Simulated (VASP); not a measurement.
# C: energy to pull the layers apart

C, P6_3/mmc (no. 194), 4 atoms in the cell. PBE with D3(BJ); PAW potentials C (PBE set).

## Input

INCAR:
```
SYSTEM = C
ALGO = Normal ; EDIFF = 1E-7
ENCUT = 1200 ; GGA = PE
GGA_COMPAT = .FALSE. ; ISIF = 2
ISMEAR = 0 ; IVDW = 12
KPAR = 4 ; LASPH = .TRUE.
LCHARG = .FALSE. ; LREAL = .FALSE.
LWAVE = .FALSE. ; NELM = 150
PREC = Accurate ; SIGMA = 0.02
VDW_CNRADIUS = 30.0 ; VDW_RADIUS = 70.0
```

KPOINTS.step1:
```
Automatic mesh
0
Gamma
  14 14 5
  0 0 0
```

KPOINTS.step2:
```
Automatic mesh
0
Gamma
  14 14 1
  0 0 0
```

POSCAR.step1:
```
C
1.0
    2.4610000000      0.0000000000      0.0000000000
   -1.2305000000      2.1312885187      0.0000000000
    0.0000000000      0.0000000000      6.7080000000
C
4
Direct
    0.0000000000      0.0000000000      0.2500000000
    0.0000000000      0.0000000000      0.7500000000
    0.3333333330      0.6666666670      0.2500000000
    0.6666666670      0.3333333330      0.7500000000
```

POSCAR.step2:
```
C
1.0
    2.4610000000      0.0000000000      0.0000000000
   -1.2305000000      2.1312885187      0.0000000000
    0.0000000000      0.0000000000     38.7080000000
C
4
Direct
    0.0000000000      0.0000000000      0.0433243770
    0.0000000000      0.0000000000      0.5433243770
    0.3333333330      0.6666666670      0.0433243770
    0.6666666670      0.3333333330      0.5433243770
```

Commands (each step's output is kept before the next begins):
```
cat potpaw_PBE.64/C/POTCAR > POTCAR
cp KPOINTS.step1 KPOINTS
cp POSCAR.step1 POSCAR
mpirun -np 4 vasp_std > vasp.out
rm WAVECAR CHG
cp KPOINTS.step2 KPOINTS
cp POSCAR.step2 POSCAR
mpirun -np 4 vasp_std > vasp.out
```

## Result

- Separation energy at the given spacing (meV/Å²): 20.3
- Stress along the normal (GPa): 0.12

VASP 6.6.1 took 74 s on 4 cores (AMD EPYC 9R45 (Zen 5)), a shared host.
